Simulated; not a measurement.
Below is a relaxed structure of SrAl₂O₅. The cell was found from a structure generator's guess, not taken from experiment.

All numbers below come from an electronic-structure code, DFT PBE, scalar-relativistic, plane waves, PAW. Cutoff 420 eV, Γ-centred mesh, Gaussian smearing, no spin polarisation.

```
Sr Al O
1.0
    -2.22028    4.64645    2.47903
     2.22028   -4.64645    2.47903
     2.22028    4.64645   -2.47903
Sr Al O
1 2 5
Direct
  0.86359 0.86359 0.00000
  0.24022 0.92003 0.32019
  0.59983 0.92003 0.67981
  0.54872 0.04872 0.50000
  0.32932 0.87895 0.95336
  0.32932 0.37596 0.45037
  0.92559 0.87895 0.54963
  0.92559 0.37596 0.04664
```

Formation energies are uncorrected and refer to the elements' standard structures at the same level (O₂ as a molecule).

(1) Find its symmetry and describe it.

(2) How far does it lie from the elements in energy?

(3) Is it a metal?

## Answers

(1) Imm2 (No. 44). Conventional cell: a = 4.441 Å, b = 9.293 Å, c = 4.958 Å. Around Sr lie 4 O at 2.54 Å, 2 O at 2.71 Å, 2 Al at 2.99 Å and 4 O at 3.21 Å; Al is surrounded by 5 O at 1.79–1.87 Å and 1 Sr at 2.99 Å; O on a site of symmetry mm2 has 2 Al at 1.79 Å and 2 Sr at 2.71 Å; around O on a site of symmetry 1 lie 2 Al at 1.84–1.87 Å, 2 O at 2.21–2.23 Å, 1 Sr at 2.54 Å, 2 O at 2.64 Å, 2 O at 3.01–3.02 Å and 1 Sr at 3.21 Å.

(2) −2.32 eV/atom.

(3) Yes, bands cross the Fermi level on the 8×8×8 mesh.

The last run used an 8×8×8 mesh for its 8-atom cell and Gaussian smearing of 0.10 eV. The cell is a metal run without spin, though a test with spin on the coarse mesh kept 0.9 μB a cell, so a magnetic state probably lies lower. Symmetry constrained the relaxation, so the result can be a saddle point. Another cell of the same search, in Pmmn, lies 215 meV/atom lower, so this cell isn't the stable form at this level.

Wall-clock times, where recorded: PBE single point (2 runs, 8 atoms), 15 to 18 s each; PBE cell relaxation (3 runs, 8 to 16 atoms), 45 s to 3.5 min each. They ran on one thread of Intel Xeon 6975P-C (Granite Rapids). Launch command: `dft run input.yaml --threads 1 --pin off --max-ram 2560MiB --backend cpu --events-out ev --progress --plain --runs-dir out`. The times give a sense of scale, and aren't a controlled comparison. The hosts were shared, so the times are rough. The program was a development build.
